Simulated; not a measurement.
# Lattice vibrations of Ga2SbP at Γ

These are results of an electronic-structure code, DFT PBEsol, scalar-relativistic, plane waves, PAW, not measurements. Plane waves to 420 eV; Γ-centred k mesh 12×12×12; Fermi-Dirac smearing of 0.15 eV. No spin polarisation. Phonons by linear response, acoustic sum rule imposed.

The cell, relaxed at this level:
```
CELL_PARAMETERS angstrom
2.04146 1.17864 6.70367
-2.04146 1.17864 6.70367
0.00000 -2.35728 6.70367
ATOMIC_POSITIONS crystal
Ga 0.00734 0.00734 0.00734
Ga 0.49184 0.49184 0.49184
Sb 0.87581 0.87581 0.87581
P 0.37501 0.37501 0.37501
```

The cell was built by swapping an element in a database structure (itself possibly hypothetical) and relaxing; it need not be the stable form of this composition. In a metal, frequencies and elastic constants depend on the k mesh and the smearing, soft modes and shear constants most. Spin–orbit coupling is left out, which matters for heavy elements. A semilocal functional can close a gap that the real compound has.

(1) Is this structure stable against zone-centre distortions?

(2) List the optical modes at Γ (i marks imaginary ones).

Answers

(1) Yes, at Γ: no optical mode is imaginary. Strains and other wave vectors aren't tested by this run.

(2)
```tsv
frequency (THz)	degeneracy
1.66	2
5.74	1
6.14	1
6.97	2
8.97	2
10.24	1
```

Cost: 1 run of about 57 core-minutes, on Arm Neoverse N1 (shared hosts).